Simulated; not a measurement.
# CsCl-type TlBr

Method: r²SCAN, scalar-relativistic; no spin polarisation; PAW, 500 eV, 6×6×6 k-mesh, Gaussian smearing of 0.05 eV; PAW files: the program's generated set soft_2.

```xyz
2
Lattice="3.9963 0.0000 0.0000 0.0000 3.9963 0.0000 0.0000 0.0000 3.9963" Properties=species:S:1:pos:R:3 pbc="T T T"
Tl    0.0000    0.0000    0.0000
Br    1.9982    1.9982    1.9982
```

The start was a prototype's sites filled with these elements; the Crystallography Open Database holds the compound in this structure.

The cell is relaxed to zero pressure at this level.

The cell has space group Pm-3m (read at 0.01 Å). In it the stress is 0.01, 0.01, 0.01, 0.00, 0.00, 0.00 GPa and the largest force component 0.000 eV/Å. Each change below starts from this cell, without further relaxation. Stress is in GPa, positive in compression, in the order xx, yy, zz, yz, xz, xy; energies are counted from the cell above.

**Question.** One atom was moved along a Cartesian axis, and these forces appeared. Which atom, and about how far?
```
atom  Fx (eV/Å)     Fy     Fz
 Tl1      0.061  0.000  0.000
 Br2     -0.061  0.000  0.000
```

**Answer.** Atom 2 (Br) is moved by 0.20 Å along x; the energy changes by 5.4 meV per cell. Moving the other atom the opposite way is the same thing.

**Question.** What stress follows from an engineering strain of 3 % in xx, atoms carried along?

**Answer.** -1.17, -0.42, -0.42, 0.00, 0.00, 0.00 GPa; the energy changes by 7.1 meV per cell. The gap on the mesh goes from 2.33 eV to 2.28 eV.
The change of the stress over the strain gives a clamped-atom stiffness of about 39 GPa for this component, a secant value that lies under the elastic constant in tension and over it in compression, by several per cent for each per cent of strain.
In a harmonic crystal the energy would rise by V(½Cε² − σ₀ε), with σ₀ the stress of the unstrained cell, = 6.9 meV, which matches.

**Question.** All atoms and the cell are disturbed at random:
```
CELL_PARAMETERS angstrom
3.96161 -0.02489 -0.02155
-0.02489 4.00939 -0.00405
-0.02155 -0.00405 4.01772
ATOMIC_POSITIONS crystal
Tl 0.00368 0.01381 0.01878
Br 0.49632 0.48619 0.48122
```
Give the energy change, the stress and the forces.

**Answer.** 6.2 meV per cell; stress 0.43, 0.13, 0.10, 0.14, 0.13, 0.14 GPa. The gap on the mesh goes from 2.33 eV to 2.32 eV.
```tsv
atom	Fx (eV/Å)	Fy	Fz
Tl1	-0.018	-0.036	-0.047
Br2	0.018	0.036	0.047
```

Semilocal functionals underestimate band gaps, commonly by a third or more. For elements this heavy, spin–orbit coupling would shift levels and gaps; it isn't included here.

The restoring force on the displaced sublattice is weak: 0.061 eV/Å for a shift of 0.20 Å. This fits the soft polar mode and large static dielectric response known for TlBr, where long-range dipolar forces nearly cancel the short-range repulsion, helped by mixing of halide p states with empty Tl 6p states. The energy of 5.4 meV is somewhat less than half the force times the displacement, so the well stiffens with amplitude and shows no off-centring along this axis.

In the random distortion, the yz shear stress matches the other two shear components although its strain is far smaller. This suggests a second-order contribution from the relative sublattice displacement, so that stress can't be read as a purely linear elastic response.

The gap narrows to 2.28 eV under uniaxial tension, probably in part because the lowered symmetry splits equivalent band-edge valleys; the sign of the hydrostatic deformation potential therefore doesn't follow from it.

Run times: 4 timed runs behind this (r2SCAN single point; inputs of 2 atoms) took 1.1 to 4.6 s of wall time each, on 4 threads of Intel Xeon Platinum 8488C (Sapphire Rapids). Launch command: `dft run input.yaml --threads 4 --pin off --max-ram 7168MiB --backend cpu --events-out ev --progress --plain --runs-dir out`. The hosts were shared, so the times are rough. The program was a development build.
